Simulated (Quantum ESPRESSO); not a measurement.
# TiSe (P4_2/mmc) in Quantum ESPRESSO: settings compared

Aim: see how the results for TiSe move with the level of theory and the settings. Levels: PBE+U, revPBE+U. Tasks: single point.

All numbers are computed with Quantum ESPRESSO 7.5; they aren't measurements. Logs are shortened: lines on timing, memory, paths and dates and some standing lists are left out, and cuts for length are marked.

### 1 Starting point

The structure is tetragonal, space group P4_2/mmc (No. 131). Conventional cell: a = 4.563 Å, b = 4.563 Å, c = 5.681 Å, α = 90.00°, β = 90.00°, γ = 90.00°. Ti (site symmetry mmm) has 4 Se at 2.69 Å as nearest neighbours. Se (site symmetry -4m2) is surrounded by 4 Ti at 2.69 Å and 2 Se at 2.84 Å.

The cell comes from a database or a generator and needn't be the stable form of this composition.

### 2 Single point, PBE+U, collinear spin, ferromagnetic start

pw.in

```
&CONTROL
  calculation = 'scf'
  prefix = 'pwscf'
  outdir = './tmp'
  pseudo_dir = './pseudo'
  tprnfor = .true.
  tstress = .true.
  disk_io = 'nowf'
/
&SYSTEM
  ibrav = 0
  nat = 4
  ntyp = 2
  ecutwfc = 86
  nbnd = 41
  occupations = 'smearing'
  smearing = 'gaussian'
  degauss = 0.00367493
  nspin = 2
  starting_magnetization(1) = 0.1667
  starting_magnetization(2) = 0
/
&ELECTRONS
  conv_thr = 1.6d-07
  electron_maxstep = 100
  mixing_beta = 0.7
  mixing_ndim = 20
/
ATOMIC_SPECIES
Ti    47.8670 Ti.upf
Se    78.9710 Se.upf
CELL_PARAMETERS angstrom
   4.5627346300    0.0000000000    0.0000000000
   0.0000000000    4.5627346300    0.0000000000
   0.0000000000    0.0000000000    5.6806153100
ATOMIC_POSITIONS crystal
Ti     0.0000000000    0.5000000000    0.0000000000
Ti     0.5000000000    0.0000000000    0.5000000000
Se     0.0000000000    0.0000000000    0.2500000000
Se     0.0000000000    0.0000000000    0.7500000000
K_POINTS automatic
4 4 3 0 0 0
HUBBARD {atomic}
U Ti-3d 3.0
```

Potentials or basis: unnamed-code NC SR PBE.

The run is started by

```sh
$ OMP_NUM_THREADS=1 mpirun -n 2 pw.x -nk 2 -in pw.in > pw.out
```

pw.out:

```text
[... set-up lines left out ...]
     Self-consistent Calculation

     iteration #  1     ecut=    86.00 Ry     beta= 0.70
     Davidson diagonalization with overlap
     ethr =  1.00E-02,  avg # of iterations =  5.4

     =================== HUBBARD OCCUPATIONS ===================
     ------------------------ ATOM    1 ------------------------
     Tr[ns(  1)] (up, down, total) =   2.76633  0.46284  3.22918
     Atomic magnetic moment for atom   1 =   2.30349
     SPIN  1
     eigenvalues:
       0.412  0.518  0.528  0.639  0.669
     eigenvectors (columns):
      -0.000  0.000  0.476 -0.879  0.000
      -1.000 -0.000 -0.000  0.000  0.000
      -0.000  1.000 -0.000 -0.000  0.000
       0.000 -0.000 -0.879 -0.476 -0.000
       0.000 -0.000 -0.000  0.000  1.000
     occupation matrix ns (before diag.):
       0.613 -0.000 -0.000  0.046  0.000
      -0.000  0.412 -0.000  0.000  0.000
      -0.000 -0.000  0.518  0.000  0.000
       0.046  0.000  0.000  0.553 -0.000
       0.000  0.000  0.000 -0.000  0.669
     SPIN  2
     eigenvalues:
       0.027  0.029  0.055  0.114  0.237
     eigenvectors (columns):
      -0.902  0.000 -0.000 -0.432  0.000
      -0.000 -1.000 -0.000 -0.000  0.000
      -0.000 -0.000  0.000  0.000 -1.000
       0.432 -0.000  0.000 -0.902 -0.000
       0.000  0.000 -1.000  0.000 -0.000
     occupation matrix ns (before diag.):
       0.043 -0.000 -0.000  0.034  0.000
      -0.000  0.029 -0.000  0.000  0.000
      -0.000 -0.000  0.237  0.000  0.000
       0.034  0.000  0.000  0.098 -0.000
       0.000  0.000  0.000 -0.000  0.055
     ------------------------ ATOM    2 ------------------------
     Tr[ns(  2)] (up, down, total) =   2.76633  0.46284  3.22918
     Atomic magnetic moment for atom   2 =   2.30349
     SPIN  1
     eigenvalues:
       0.412  0.518  0.528  0.639  0.669
     eigenvectors (columns):
      -0.000 -0.000  0.476 -0.879  0.000
      -0.000  1.000  0.000  0.000  0.000
      -1.000 -0.000  0.000  0.000  0.000
       0.000 -0.000  0.879  0.476 -0.000
       0.000 -0.000  0.000  0.000  1.000
     occupation matrix ns (before diag.):
       0.613 -0.000 -0.000 -0.046  0.000
      -0.000  0.518 -0.000  0.000  0.000
      -0.000 -0.000  0.412  0.000  0.000
      -0.046  0.000  0.000  0.553 -0.000
       0.000  0.000  0.000 -0.000  0.669
     SPIN  2
     eigenvalues:
       0.027  0.029  0.055  0.114  0.237
     eigenvectors (columns):
       0.902 -0.000  0.000 -0.432  0.000
       0.000 -0.000  0.000 -0.000 -1.000
      -0.000 -1.000 -0.000  0.000  0.000
       0.432 -0.000 -0.000  0.902 -0.000
      -0.000  0.000 -1.000 -0.000 -0.000
     occupation matrix ns (before diag.):
       0.043 -0.000 -0.000 -0.034  0.000
      -0.000  0.237 -0.000  0.000  0.000
      -0.000 -0.000  0.029  0.000  0.000
      -0.034  0.000  0.000  0.098 -0.000
       0.000  0.000  0.000 -0.000  0.055

     Number of occupied Hubbard levels =    6.4584

     Threshold (ethr) on eigenvalues was too large:
     Diagonalizing with lowered threshold

     Davidson diagonalization with overlap
     ethr =  2.85E-04,  avg # of iterations =  3.2

     total energy              =    -722.40848664 Ry
     estimated scf accuracy    <       0.15581184 Ry

     total magnetization       =     4.54 Bohr mag/cell
     absolute magnetization    =     4.80 Bohr mag/cell

     iteration #  2     ecut=    86.00 Ry     beta= 0.70
     Davidson diagonalization with overlap
     ethr =  2.78E-04,  avg # of iterations =  3.6
[... 134 lines left out ...]
     total magnetization       =     4.54 Bohr mag/cell
     absolute magnetization    =     4.89 Bohr mag/cell

     iteration # 16     ecut=    86.00 Ry     beta= 0.70
     Davidson diagonalization with overlap
     ethr =  9.89E-10,  avg # of iterations =  1.8

     Magnetic moment per site  (integrated on atomic sphere of radius R)
     atom   1 (R=0.243)  charge= 10.0803  magn=  1.7077
     atom   2 (R=0.243)  charge= 10.0803  magn=  1.7077
     atom   3 (R=0.243)  charge= 14.2894  magn= -0.0683
     atom   4 (R=0.243)  charge= 14.2894  magn= -0.0683

     End of self-consistent calculation

     =================== HUBBARD OCCUPATIONS ===================
     ------------------------ ATOM    1 ------------------------
     Tr[ns(  1)] (up, down, total) =   2.68729  0.52842  3.21571
     Atomic magnetic moment for atom   1 =   2.15886
     SPIN  1
     eigenvalues:
       0.049  0.288  0.406  0.972  0.972
     eigenvectors (columns):
      -0.000  0.308 -0.000 -0.951  0.000
       1.000  0.000 -0.000  0.000  0.000
       0.000 -0.000 -1.000  0.000  0.000
      -0.000  0.951 -0.000  0.308 -0.000
      -0.000  0.000  0.000  0.000  1.000
     occupation matrix ns (before diag.):
       0.907 -0.000 -0.000 -0.201  0.000
      -0.000  0.049 -0.000  0.000  0.000
      -0.000 -0.000  0.406  0.000  0.000
      -0.201  0.000  0.000  0.353 -0.000
       0.000  0.000  0.000 -0.000  0.972
     SPIN  2
     eigenvalues:
       0.027  0.034  0.056  0.122  0.289
     eigenvectors (columns):
      -0.893  0.000 -0.000 -0.450  0.000
      -0.000 -1.000 -0.000 -0.000  0.000
      -0.000  0.000  0.000  0.000 -1.000
       0.450 -0.000  0.000 -0.893 -0.000
       0.000  0.000 -1.000  0.000 -0.000
     occupation matrix ns (before diag.):
       0.046 -0.000 -0.000  0.038  0.000
      -0.000  0.034 -0.000  0.000  0.000
      -0.000 -0.000  0.289  0.000  0.000
       0.038  0.000  0.000  0.103 -0.000
       0.000  0.000  0.000 -0.000  0.056
     ------------------------ ATOM    2 ------------------------
     Tr[ns(  2)] (up, down, total) =   2.68729  0.52842  3.21571
     Atomic magnetic moment for atom   2 =   2.15886
     SPIN  1
     eigenvalues:
       0.049  0.288  0.406  0.972  0.972
     eigenvectors (columns):
       0.000 -0.308 -0.000  0.951  0.000
       0.000 -0.000  1.000 -0.000  0.000
       1.000  0.000 -0.000  0.000  0.000
      -0.000  0.951  0.000  0.308  0.000
      -0.000  0.000 -0.000 -0.000  1.000
     occupation matrix ns (before diag.):
       0.907 -0.000  0.000  0.201  0.000
      -0.000  0.406 -0.000  0.000  0.000
       0.000 -0.000  0.049  0.000  0.000
       0.201  0.000  0.000  0.353 -0.000
       0.000  0.000  0.000 -0.000  0.972
     SPIN  2
     eigenvalues:
       0.027  0.034  0.056  0.122  0.289
     eigenvectors (columns):
       0.893 -0.000  0.000 -0.450  0.000
       0.000 -0.000  0.000 -0.000 -1.000
       0.000 -1.000 -0.000  0.000  0.000
       0.450  0.000 -0.000  0.893 -0.000
      -0.000  0.000 -1.000 -0.000 -0.000
     occupation matrix ns (before diag.):
       0.046 -0.000 -0.000 -0.038  0.000
      -0.000  0.289 -0.000  0.000  0.000
      -0.000 -0.000  0.034  0.000  0.000
      -0.038  0.000  0.000  0.103 -0.000
       0.000  0.000  0.000 -0.000  0.056

     Number of occupied Hubbard levels =    6.4314

 ------ SPIN UP ------------

          k = 0.0000 0.0000 0.0000 ( 10743 PWs)   bands (ev):

   -50.2608 -50.2607 -40.6089 -40.5910 -40.5910 -40.5848 -40.5840 -40.5840
   -40.5377 -40.5372 -40.5320 -40.5308 -26.6155 -26.6151 -26.6151 -26.6042
   -26.5277 -26.5277  -7.0123  -4.7090   0.8731   3.6817   3.6817   4.2867
     4.2867   5.2125   5.4102   5.5442   6.0129   6.1168   8.8601   9.3759
     9.3759   9.6625   9.9782  10.4929  10.9131  10.9131  11.2298  12.5442
    12.5442

          k = 0.0000 0.0000 0.2677 ( 10760 PWs)   bands (ev):
[... 73 lines left out ...]
   -50.2604 -50.2595 -40.6029 -40.5908 -40.5892 -40.5889 -40.5858 -40.5857
   -40.5376 -40.5371 -40.5313 -40.5307 -26.6174 -26.6150 -26.6100 -26.6086
   -26.5358 -26.5297  -6.3803  -5.4114   2.2529   2.6801   3.0075   3.6020
     3.9390   5.6663   5.8343   6.0690   6.2837   6.7859   7.6332   8.6271
     8.6888   9.2210   9.2359   9.4534   9.9582  10.6224  12.0028  12.8965
    13.1801

          k =-0.5000-0.5000 0.0000 ( 10652 PWs)   bands (ev):

   -50.2622 -50.2622 -40.6089 -40.5905 -40.5905 -40.5847 -40.5842 -40.5842
   -40.5378 -40.5368 -40.5314 -40.5303 -26.6191 -26.6139 -26.6089 -26.6089
   -26.5420 -26.5274  -6.6762  -4.7359   1.6103   1.6103   1.7581   4.8788
     4.8788   5.9535   5.9535   6.1451   6.1451   6.8324   7.0857   8.4485
     8.5406   8.5406   8.9708   9.7551  11.1684  11.4683  12.2548  12.2548
    14.2251

          k =-0.5000-0.5000 0.2677 ( 10740 PWs)   bands (ev):

   -50.2609 -50.2609 -40.6029 -40.5908 -40.5890 -40.5890 -40.5858 -40.5858
   -40.5375 -40.5371 -40.5311 -40.5306 -26.6171 -26.6145 -26.6099 -26.6099
   -26.5382 -26.5309  -6.3084  -5.3825   2.1535   2.1535   3.2116   3.5704
     3.5704   5.9919   6.0131   6.0131   6.8573   6.8573   7.2633   8.0966
     8.5473   8.5473   8.9807   9.5259   9.9025  10.5437  13.1914  13.1915
    14.1682

 ------ SPIN DOWN ----------

          k = 0.0000 0.0000 0.0000 ( 10743 PWs)   bands (ev):

   -48.4958 -48.4946 -40.6342 -40.6144 -40.6144 -40.6104 -40.6074 -40.6074
   -40.5583 -40.5580 -40.5526 -40.5526 -24.9699 -24.9565 -24.9049 -24.9049
   -24.5784 -24.5784  -6.9561  -4.7671   1.3549   3.7871   3.7871   4.6866
     4.6866   6.8243   9.6162   9.7610  10.3464  10.3464  10.4176  10.4969
    10.8876  11.1627  11.2602  11.4733  11.8875  11.8875  12.7225  13.1881
    13.1881

          k = 0.0000 0.0000 0.2677 ( 10760 PWs)   bands (ev):
[... 73 lines left out ...]
   -48.4944 -48.4941 -40.6285 -40.6164 -40.6122 -40.6119 -40.6091 -40.6091
   -40.5585 -40.5580 -40.5529 -40.5525 -24.9626 -24.9617 -24.9145 -24.9070
   -24.5803 -24.5779  -6.3786  -5.4030   2.8596   3.1726   3.5460   4.0572
     4.3702   6.4457   8.7562   9.3243   9.8295  10.0253  10.1632  10.4112
    10.6644  10.9824  11.3140  11.3513  11.5156  12.1501  12.8183  13.5824
    14.0661

          k =-0.5000-0.5000 0.0000 ( 10652 PWs)   bands (ev):

   -48.4934 -48.4934 -40.6347 -40.6132 -40.6132 -40.6102 -40.6077 -40.6077
   -40.5589 -40.5577 -40.5532 -40.5522 -24.9620 -24.9620 -24.9224 -24.9047
   -24.5830 -24.5769  -6.7185  -4.7045   1.7798   2.6716   2.6716   4.9682
     4.9682   7.9333   7.9875   9.2424   9.2894   9.2894  10.3639  10.6797
    10.9582  10.9582  11.3052  11.3052  11.5724  13.1584  13.6879  13.6879
    14.9891

          k =-0.5000-0.5000 0.2677 ( 10740 PWs)   bands (ev):

   -48.4946 -48.4946 -40.6286 -40.6164 -40.6118 -40.6118 -40.6090 -40.6090
   -40.5586 -40.5580 -40.5529 -40.5524 -24.9613 -24.9613 -24.9175 -24.9086
   -24.5807 -24.5777  -6.3302  -5.3687   3.0317   3.0317   3.2774   4.1885
     4.1885   6.3548   8.3213   8.9909   9.8118   9.8118  10.3127  10.5237
    10.9000  11.1625  11.1625  11.3379  11.3379  11.8177  14.1106  14.1106
    14.7889

     the Fermi energy is     7.4501 ev

!    total energy              =    -722.57102875 Ry
     estimated scf accuracy    <       0.00000010 Ry
     smearing contrib. (-TS)   =      -0.00001350 Ry
     internal energy E=F+TS    =    -722.57101525 Ry

     The total energy is F=E-TS. E is the sum of the following terms:
     one-electron contribution =    -499.16355223 Ry
     hartree contribution      =     256.78080080 Ry
     xc contribution           =    -132.14389692 Ry
     ewald contribution        =    -348.25863297 Ry
     Hubbard energy            =       0.21426606 Ry

     total magnetization       =     4.54 Bohr mag/cell
     absolute magnetization    =     4.89 Bohr mag/cell

     convergence has been achieved in  16 iterations

     Forces acting on atoms (cartesian axes, Ry/au):

     atom    1 type  1   force =     0.00000000    0.00000000    0.00000000
     atom    2 type  1   force =     0.00000000    0.00000000    0.00000000
     atom    3 type  2   force =     0.00000000    0.00000000    0.00000000
     atom    4 type  2   force =     0.00000000    0.00000000    0.00000000

     Total force =     0.000000     Total SCF correction =     0.000000

     Computing stress (Cartesian axis) and pressure

          total   stress  (Ry/bohr**3)                   (kbar)     P=       25.80
  -0.00007197   0.00000000   0.00000000          -10.59        0.00        0.00
   0.00000000  -0.00007197   0.00000000            0.00      -10.59        0.00
   0.00000000   0.00000000   0.00067007            0.00        0.00       98.57

=------------------------------------------------------------------------------=
   JOB DONE.
=------------------------------------------------------------------------------=
```

Wall time 2.5 min (2 MPI ranks of Arm Neoverse V1, shared host); peak memory 0.76 GiB.

What came out:

```
Free energy                                           : -9831.0797 eV
Pressure                                              : 2.6 GPa
Band gap on the k mesh                                : none (metal or under the smearing width)
Net moment                                            : 4.54 μB per cell
Absolute moment                                       : 4.89 μB per cell
Site moments                                          : Ti +1.71; Se -0.07 μB
Valence electrons inside the program's atomic spheres : Ti 10.08; Se 14.29
```

Stress tensor (GPa, compression positive):
```
-1.06  0.00  0.00
 0.00 -1.06  0.00
 0.00  0.00  9.86
```

Levels at points of the mesh, in eV from the Fermi level:
Spin up:
```tsv
k point	band 28	band 29	band 30	band 31	band 32	band 33
(0.00, 0.00, 0.00)	-1.91	-1.44	-1.33	1.41	1.93	1.93
(0.00, -0.50, 0.00)	-1.66	-0.74	-0.07	0.30	0.88	1.85
(-0.50, -0.50, 0.00)	-1.31	-1.31	-0.62	-0.36	1.00	1.09
```
Spin down:
```
             k point  band 22  band 23  band 24  band 25  band 26  band 27  band 28  band 29  band 30  band 31
  (0.00, 0.00, 0.00)    -3.66    -3.66    -2.76    -2.76    -0.63     2.17     2.31     2.90     2.90     2.97
 (0.00, -0.50, 0.00)    -5.18    -3.53    -2.68    -2.66     1.13     1.33     1.70     2.37     2.70     2.75
(-0.50, -0.50, 0.00)    -4.78    -4.78    -2.48    -2.48     0.48     0.54     1.79     1.84     1.84     2.91
```

Eigenvalues of the final occupation matrices:
```tsv
site	spin	trace	eigenvalues
Ti 1 3d	1	2.69	0.05 0.29 0.41 0.97 0.97
Ti 1 3d	2	0.53	0.03 0.03 0.06 0.12 0.29
Ti 2 3d	1	2.69	0.05 0.29 0.41 0.97 0.97
Ti 2 3d	2	0.53	0.03 0.03 0.06 0.12 0.29
```

Caveat: the k mesh is coarse (spacing up to 0.37 Å⁻¹), so the values aren't converged. The state reached can hang on the start; a lower one may exist.

### 3 Single point, revPBE+U, collinear spin, ferromagnetic start

Edit pw.in of step 2 so:

```diff
@@ -15,2 +15,3 @@
   nbnd = 41
+  input_dft = 'revpbe'
   occupations = 'smearing'
```

Potentials or basis: unnamed-code NC SR PBE.

The run is started by

```sh
$ OMP_NUM_THREADS=1 mpirun -n 2 pw.x -nk 2 -in pw.in > pw.out
```

Wall time 2.4 min (2 MPI ranks of Arm Neoverse V1, shared host); peak memory 0.76 GiB.

It converged, with:

```
Free energy                                           : -9834.5362 eV
Pressure                                              : 3.8 GPa
Band gap on the k mesh                                : none (metal or under the smearing width)
Net moment                                            : 4.61 μB per cell
Absolute moment                                       : 4.99 μB per cell
Site moments                                          : Ti +1.72; Se -0.08 μB
Valence electrons inside the program's atomic spheres : Ti 10.09; Se 14.29
```

Stress tensor (GPa, compression positive):
```
 0.01  0.00  0.00
 0.00  0.01  0.00
 0.00  0.00 11.51
```

Levels at points of the mesh, in eV from the Fermi level:
Spin up:
| k point | band 27 | band 28 | band 29 | band 30 | band 31 | band 32 | band 33 | band 34 |
| --- | --- | --- | --- | --- | --- | --- | --- | --- |
| (0.00, 0.00, 0.00) | -2.12 | -1.98 | -1.47 | -1.40 | 1.41 | 1.92 | 1.92 | 2.21 |
| (0.00, -0.50, 0.00) | -1.99 | -1.73 | -0.81 | -0.10 | 0.22 | 0.87 | 1.86 | 2.16 |
| (-0.50, -0.50, 0.00) | -1.55 | -1.37 | -1.37 | -0.71 | -0.44 | 0.99 | 1.08 | 1.08 |
Spin down:
```tsv
k point	band 24	band 25	band 26	band 27	band 28	band 29
(0.00, 0.00, 0.00)	-2.80	-2.80	-0.46	2.15	2.38	2.92
(0.00, -0.50, 0.00)	-2.72	-2.70	1.13	1.43	1.81	2.48
(-0.50, -0.50, 0.00)	-2.53	-2.53	0.54	0.63	1.86	1.87
```

Eigenvalues of the final occupation matrices:
```tsv
site	spin	trace	eigenvalues
Ti 1 3d	1	2.70	0.05 0.29 0.42 0.97 0.97
Ti 1 3d	2	0.52	0.03 0.03 0.06 0.12 0.29
Ti 2 3d	1	2.70	0.05 0.29 0.42 0.97 0.97
Ti 2 3d	2	0.52	0.03 0.03 0.06 0.12 0.29
```

Caveat: the k mesh is coarse (spacing up to 0.37 Å⁻¹), so the values aren't converged; the potentials were made for another functional, which shifts forces and pressure.
